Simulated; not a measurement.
Method: DFT PBE, scalar-relativistic, plane waves, PAW, and for the lanthanide a 4f-in-core norm-conserving potential. All cells share a 690 eV cutoff and Γ-centred k meshes spaced at most about 0.3 Å⁻¹ (about 0.25 or finer for metals, 2π included). No spin polarisation in the final relaxations.

These are static total energies at zero pressure.

Two relaxed structures of HoSbTe₃:

A. Space group P6/mmm (No. 191), hexagonal, a = 6.509 Å, c = 5.729 Å. Ho has 2 Sb at 2.86 Å; Sb is surrounded by 2 Ho at 2.86 Å and 6 Te at 3.25 Å; Te is surrounded by 2 Sb at 3.25 Å and 4 Te at 3.25 Å.

B. Space group Pm-3m (No. 221), cubic, a = 5.653 Å. Ho is surrounded by 12 Te at 4.00 Å; Sb is surrounded by 6 Te at 2.83 Å; Te has 2 Sb at 2.83 Å, 4 Ho at 4.00 Å and 8 Te at 4.00 Å.

Task: Which would you expect to be lower, and how large is the difference?

Result: B is lower, by 176 meV/atom. A has space group P6/mmm (No. 191), 42.0 Å³/atom and no gap on its mesh; B has the cubic perovskite type, space group Pm-3m (No. 221), 36.1 Å³/atom and no gap. The shortest distance is 2.86 Å (Ho–Sb) in A and 2.83 Å (Sb–Te) in B. The denser one is the lower, and pressure would at first widen the difference. Even the lower one lies +0.10 eV/atom against the reference forms of the elements (uncorrected), so neither is stable at this level. Both come from invented guesses. A third cell relaxed alike, in P4/mmm, lies 199 meV/atom below the lower of the two.

Spin–orbit coupling, which can matter for Sb and Te, is left out. Cells relaxed within their symmetry can be saddle points.

The lanthanide is trivalent by construction, without f bands, f moments or other valences.

Cost: 3 of the runs behind this (PBE cell relaxation; inputs of 5 atoms) took 4.2 to 18 min of wall time each, on one thread of Intel Xeon at 2.5 GHz (Skylake/Cascade Lake). Launch command: `dft run input.yaml --threads 1 --pin off --max-ram 2560MiB --backend cpu --events-out ev --progress --plain --runs-dir out`. The hosts were shared, and the program was a development build.
